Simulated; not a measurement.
## Re: the change of energy above lowest point and pressure with volume per atom

Equation of state of a cubic crystal from periodic Kohn-Sham density functional theory without spin; pressure corrected for the finite basis. The results are calculated, by a development build.

Cell of the first row (space group Fm-3m, No. 225):
```
Re
1.0
      0.0000     1.9182     1.9182
      1.9182     0.0000     1.9182
      1.9182     1.9182     0.0000
Re
1
Direct
  0.00000 0.00000 0.00000
```

Settings of every row: formula Re; structure type fcc; functional PBE; spin treatment none; k mesh 16x16x16; occupation method fermi-dirac; occupation width 0.061225619 eV; wave cutoff 420 eV; datasets soft-1 PAW; density cutoff ratio 4.

Limits: a cubic model structure, not a phase known at ambient conditions; modest k-mesh, values are not fully converged in k; no spin-orbit coupling, which can matter with elements this heavy.

```csv
row,volume per atom (Å³),energy above lowest point (meV/atom),pressure (GPa)
1,14.117,65.85,25.331
2,14.417,27.5,15.761
3,14.718,?,?
4,15.018,0,-0.495
5,15.319,7.48,-7.364
6,15.619,27.16,-13.507
7,15.919,57.72,-18.996
```

Question: what energy above lowest point and pressure should row 3 give?

Worked fit of energy above lowest point. Take u = (V_r/V)^(2/3) − 1 with V_r = 15.169 Å³ an atom, which is twice the finite (Eulerian) strain; such expansions in the strain, on which the Birch-Murnaghan equation of state is built, carry the rest volume and the bulk modulus. The shown rows have u = 0.04908, 0.03448, 0.00669, -0.00654, -0.0193, -0.03166. Least squares give energy above lowest point = 2.133 − 574.11 × u + 37644.3 × u² + 10240 × u³ meV/atom; a parabola predicts inner rows, each left out in turn, worse (root mean square 0.21 against 0.034 meV/atom). The rows lie off it by 0.00, -0.01, 0.02, -0.01, 0.00, 0.00. Its lowest point lies at u = 0.0076, or V = 15 Å³ an atom, and the curvature there gives the bulk modulus at fixed shape and fractions, B = (4/9)(1 + u)² E″(u)/V = 365 GPa. The withheld row has u = 0.02033, so the fit gives 2.133 − 574.11 × (0.02033) + 37644.3 × (0.02033)² + 10240 × (0.02033)³ = 6.11 meV/atom.

The calculation gave 6.14 meV/atom. The fit lies 0.03 meV/atom (0.046 % of the column's range) below it; its largest miss of a shown row is 0.02 meV/atom.

Worked fit of pressure. Take u = (V_r/V)^(2/3) − 1 with V_r = 15.169 Å³ an atom, which is twice the finite (Eulerian) strain; such expansions in the strain, on which the Birch-Murnaghan equation of state is built, carry the rest volume and the bulk modulus. The shown rows have u = 0.04908, 0.03448, 0.00669, -0.00654, -0.0193, -0.03166. Least squares give pressure = −4.0366 + 519.528 × u + 1532.26 × u² + 1509 × u³ GPa; a parabola predicts inner rows, each left out in turn, worse (root mean square 0.031 against 0.0066 GPa). The rows lie off it by 0.000, 0.001, -0.003, 0.005, -0.003, 0.001 (root mean square 0.0027 GPa). The pressure vanishes at u = 0.0076, or V = 15 Å³ an atom, and there the bulk modulus at fixed shape and fractions is B = −V dP/dV = (2/3)(1 + u) dP/du = 365 GPa. The withheld row has u = 0.02033, so the fit gives −4.0366 + 519.528 × (0.02033) + 1532.26 × (0.02033)² + 1509 × (0.02033)³ = 7.171 GPa.

The calculation gave 7.185 GPa. The fit lies 0.014 GPa (0.032 % of the column's range) below it; its largest miss of a shown row is 0.005 GPa.
